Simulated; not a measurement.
# WS2 (P4/mmm): settings compared, part 2 of 2

The steps go on from the part before.

## Step 3: Relaxation of cell and atoms, PBEsol

Input file input.yaml:

```yaml
crystal:
  lattice:
    - [2.59173, 0.0, 0.0]
    - [0.0, 2.59173, 0.0]
    - [0.0, 0.0, 9.23417]
  atoms:
    - { symbol: W, position: [0.5, 0.5, 0.5] }
    - { symbol: S, position: [0.5, 0.5, 0.76566] }
    - { symbol: S, position: [0.5, 0.5, 0.23434] }
kpoints:
  mp_grid: { grid: [8, 8, 2] }
scf:
  occupations: { method: fermi_dirac, width: 0.05 }
hamiltonian:
  xc: pbesol
  pseudopotentials: { kind: all_electron, lapw: { basis_error: 0.002 } }
output:
  forces: true
  stress: true
relax:
  f_tol: 0.01
  max_steps: 60
  cell: {}
```

Potentials or basis: all-electron LAPW, scalar-relativistic.

Started as:

```
> dft run input.yaml --threads 2 --pin off --max-ram 6144MiB --backend cpu --events-out ev --progress --plain --runs-dir out
```

Log:

```text
Warning: RAYON_NUM_THREADS=2 ignored (pool sized by the plan → 2); use --threads N
The last accepted step is kept in <dir> (removed where the run ends without a failure and the disk answers)
LAPW: plane waves up to 9.339 Å⁻¹, error target 2.0e-3 eV per atom; small_component_spin mean_spin; S in spheres of 1.123 Å, 14 of its electrons in bands, Dirac shells []; W in spheres of 1.257 Å, 44 of its electrons in bands, Dirac shells [] (how accurate: hamiltonian.pseudopotentials.lapw.basis_error, Limitations)
Engine: dft, x86_64-unknown-linux-gnu
Pseudopotentials: kind: all_electron
Pseudopotential: W, LAPW, valence charge 44, lapw/all_electron/scalar/gaussian/W, Koelling and Harmon's equation, gaussian nucleus
Pseudopotential: S, LAPW, valence charge 14, lapw/all_electron/scalar/gaussian/S, Koelling and Harmon's equation, gaussian nucleus
Functional definition: PBEsol
  exchange = pbesol_x
  correlation = pbesol_c
Crystal: 3 atoms, lattice volume = 62.027 Å³
Basis set: ecut = 332.3041617469797 eV, 847 PW (Γ), exchange–correlation at level 2
Bands: 44, of which v1, the nominal top of the filled ones, is band 36 counted from 1 (35 counted from 0)
Symmetry: 16 space group operations
Space group: P4/mmm (ITA 123), of the structure as read, at distance tolerance 4.0e-5 Å
k-points: 30 of 128
Non-local potential: W, projectors of the file, none
Non-local potential: S, projectors of the file, none
Initial density: superposition of atomic densities (chi_scale 0.1, normalization cell, long waves kept (reshape's long-wave potential 0.90 eV rms))
Initial wavefunctions: plane waves of lowest kinetic energy (no species holds an atomic orbital)
Functional: x = pbesol(κ = 0.804, μ = 0.12345679012345678), c = pbesol(β = 0.046)
iter 1 solved again at ethr=7.17e-3 eV; its pass at ethr=1.00e-1 eV (dr2=5.16e0 eV) is discarded
SCF iter   1: F=—  HF=-460764.240036 eV  |F-HF|=—  |Δ(HF+E_count)|=         —  Δρ=3.78e-2  dr2=5.17e0  ethr=7.17e-3  ⟨swp⟩=2.0  Hψ=8644  notcnv=0
[... 139 lines left out ...]
SCF converged after 2 iterations
Free energy (F): -460763.650057 eV
Harris-Foulkes:  -460763.650057 eV  (|F-HF|=6.74e-8)
Internal energy: -460763.634950 eV  (E = F + TS)
E sigma→0 (E₀):  -460763.642504 eV
Entropy (-TS):   -0.015107 eV (-5.036 meV/atom)
Fermi energy:    13.720850 eV
--- Per-component energies (eV) ---
  E_band       = -7353.270604
  E_kinetic    = 513475.703833
  E_xc         = -10063.114121
  E_electrostatic = -964176.224662  (all electrons and nuclei)
  E_smearing   = -0.015107  (= −TS)
  E_closure    = 0.000000  (closes the sum)
  E_atoms      = -460744.039139  (free atoms, spherical and without spin; not in F)
  Σ components = -460763.650057   (vs F -460763.650057, Δ=0.00e0)
  Basis errors (estimates in eV, not in F): energy 4.2e-4 per atom: plane waves 3.4e-4 (2.0e-4 summed), levels above the bands 1.5e-68, relativity 6.2e-8, radial functions 8.1e-5, core shells 1.3e-6; eigenvalues (radial functions only) 1.3e-6; not estimated: angular momenta, meshes, grids; target (lapw.basis_error) 2.0e-3; muffin-tin radii S 1.077 Å, W 1.206 Å
--- Forces (eV/Å), atoms counted from 1 ---
  atom   1  W     -0.00000000     0.00000000     0.00000000
  atom   2  S      0.00000000     0.00000000     0.00128126
  atom   3  S      0.00000000     0.00000000    -0.00128126
  max |Σ_I F_I| component: 7.89e-31 eV/Å
--- Stress (GPa, compression-positive) ---
        0.003724       0.000000       0.000000
        0.000000       0.003724       0.000000
        0.000000       0.000000      -0.020264
  P = ⅓ Tr σ = -0.0043 GPa (-0.043 kbar)
--- Relaxed structure (10 steps of the walk, 9 accepted, 1 SCFs on fresh bases) ---
  F+E_penalty+E_count = -460763.65005694 eV   max|allowed force component| = 1.281e-3 eV/Å   (the final SCF, on the basis selected at the relaxed cell)
  cell:  # Å, volume = 54.8442 Å³
    - [2.5604795155498743, 5.910792720377116e-36, 0.0]
    - [5.910792720377116e-36, 2.5604795155498743, 0.0]
    - [0.0, 0.0, 8.3654321819818]
  atoms:
    - { symbol: W, position: [0.5, 0.5, 0.5] }
    - { symbol: S, position: [0.5, 0.5, 0.7900067340673417] }
    - { symbol: S, position: [0.5, 0.5, 0.2099932659326584] }
```

It took 89 s on 2 threads of Intel Xeon at 2.70GHz, shared host; peak memory 0.48 GiB.

Results:

* Free energy: -460763.6501 eV
* Relaxed volume: 18.28 Å³/atom
* Relaxed cell: a = 2.560 Å, b = 2.560 Å, c = 8.365 Å, α = 90.00°, β = 90.00°, γ = 90.00°
* Space group after relaxing (to 0.05 Å): P4/mmm (No. 123)
* Energy gained by relaxing: 12.8 meV/atom
* Ionic steps: 10
* Pressure after relaxing: 0.0 GPa

The path:
| step | energy change (eV) | largest force (eV/Å) | volume (Å³) |
| --- | --- | --- | --- |
| 1 | 0.0000 | 0.3211 | 62.03 |
| 2 | -0.0198 | 0.1769 | 59.68 |
| 3 | -0.0264 | 0.0019 | 60.12 |
| 4 | -0.0271 | 0.0003 | 59.74 |
| 5 | -0.0339 | 0.0875 | 56.70 |
| 6 | -0.0363 | 0.0359 | 56.13 |
| 7 | -0.0371 | 0.0266 | 55.79 |
| 8 | -0.0383 | 0.0058 | 55.08 |
| 9 | -0.0384 | 0.0012 | 54.84 |
| 10 | -0.0385 | 0.0013 | 54.84 |

Final structure:
```
W S
1.0
     2.56048    0.00000    0.00000
     0.00000    2.56048    0.00000
     0.00000    0.00000    8.36543
W S
1 2
Direct
  0.50000 0.50000 0.50000
  0.50000 0.50000 0.79001
  0.50000 0.50000 0.20999
```

Caveat: the k mesh is thin for a metal, which can move the energy by tens of meV per atom; this functional lacks dispersion, which binds the layers, so the pressure and a relaxed spacing across them are unreliable. Spin-orbit coupling is left out, which matters for the levels of W.

## Step 4: Relaxation of cell and atoms, LDA

Changes to input.yaml since step 3:

```diff
@@ -14,3 +14,3 @@
 hamiltonian:
-  xc: pbesol
+  xc: lda
   pseudopotentials: { kind: all_electron, lapw: { basis_error: 0.002 } }
```

Started as:

```
> dft run input.yaml --threads 2 --pin off --max-ram 6144MiB --backend cpu --events-out ev --progress --plain --runs-dir out
```

Run time: 73 s. Hardware: 2 threads of Intel Xeon at 2.70GHz, shared host; peak memory 0.47 GiB.

Results (log left out):

```
Free energy                            : -460606.6021 eV
Relaxed volume                         : 17.44 Å³/atom
Relaxed cell                           : a = 2.539 Å, b = 2.539 Å, c = 8.113 Å, α = 90.00°, β = 90.00°, γ = 90.00°
Space group after relaxing (to 0.05 Å) : P4/mmm (No. 123)
Energy gained by relaxing              : 40.1 meV/atom
Ionic steps                            : 8
Pressure after relaxing                : 0.0 GPa
Largest force after relaxing           : 0.008 eV/Å
```

Forces on the atoms (eV/Å):
```
W    0.000  0.000  0.000
S    0.000  0.000  0.008
S    0.000  0.000 -0.008
```

Step by step:
```csv
step,energy change (eV),largest force (eV/Å),volume (Å³)
1,0.0000,0.4334,62.03
2,-0.0512,0.2833,57.62
3,-0.0737,0.0488,57.58
4,-0.1029,0.0322,54.95
5,-0.1125,0.0416,51.83
6,-0.1195,0.0397,52.61
7,-0.1201,0.0082,52.32
8,-0.1202,0.0082,52.32
```

Final structure:
```cif
data_structure
_symmetry_space_group_name_H-M 'P 1'
_symmetry_Int_Tables_number 1
_cell_length_a 2.5394
_cell_length_b 2.5394
_cell_length_c 8.1131
_cell_angle_alpha 90.000
_cell_angle_beta 90.000
_cell_angle_gamma 90.000
_cell_volume 52.32
loop_
_atom_site_label
_atom_site_type_symbol
_atom_site_fract_x
_atom_site_fract_y
_atom_site_fract_z
_atom_site_occupancy
W1 W 0.50000 0.50000 0.50000 1
S1 S 0.50000 0.50000 0.79827 1
S2 S 0.50000 0.50000 0.20173 1
```

Caveat: the k mesh is thin for a metal, which can move the energy by tens of meV per atom; the volume moved by over 15 %. Spin-orbit coupling is left out, which matters for the levels of W.

## Step 5: The runs side by side

```csv
level,pressure (GPa),relaxed volume (Å³/atom)
PBE,0.0,20.91
PBEsol,0.0,18.28
LDA,0.0,17.44
```

Alike in all rows: task relaxation of cell and atoms; potentials or basis all-electron LAPW, scalar-relativistic; no spin polarisation; cell relaxed; k mesh 8 × 8 × 2; smearing fermi-dirac 0.05 eV; basis error allowed 0.002 eV/atom.

Caveats: the k mesh is thin for a metal, which can move the energy by tens of meV per atom; this functional lacks dispersion, which binds the layers, so the pressure and a relaxed spacing across them are unreliable (some runs); the volume moved by over 15 % (some runs).

Compare energies only between runs with the same functional and basis.
